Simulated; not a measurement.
# What DFT gives for NbN

```
CELL_PARAMETERS angstrom
4.45389 2.22694 2.22694
2.22694 4.45389 2.22694
2.22694 2.22694 4.45389
ATOMIC_POSITIONS crystal
Nb 0.00000 0.00000 0.00000
Nb 0.50000 0.50000 0.50000
N 0.25000 0.25000 0.25000
N 0.75000 0.75000 0.75000
```

Method: LDA, with U_eff = 1.25 eV on Nb d (all-electron-ortho-atomic projectors), collinear spin; PAW, plane waves to 420 eV, 7×7×7 Γ-centred mesh, fermi-dirac occupations (width 0.1 eV), atoms fixed.

The state carries no moments; the state need not be the lowest.

(1) Give the Bader charges.

(2) Is the cell too large or too small?

(3) Describe some of the short contacts.

(4) Metal or insulator?

Origin: a known structure type with other elements, at an estimated volume, so it need not be a known compound. Caveats: the k mesh is coarse if the cell is a metal; atoms or cell far from equilibrium.

Answers

(1) Bader charges in e: Nb +1.74, N -1.74. In the mean Nb gives up most and N takes most.

(2) The pressure is -19.4 GPa (compression positive), so with the atoms held at these fractions the cell would first shrink.

(3) Nb–N at 2.23 Å: least valence density 0.52 e/Å³ and ELF 0.21 there. These are pseudo-fields; inside the PAW spheres they differ from the all-electron ones.

(4) It is a metal, with about 1.9 states/eV a cell as the mean within 0.25 eV of the Fermi level, mostly Nb d (82 %) and N p (15 %).

Cost: the run behind this (4 atoms in its input) took 36 s on one thread (processor not recorded). The program was a development build.
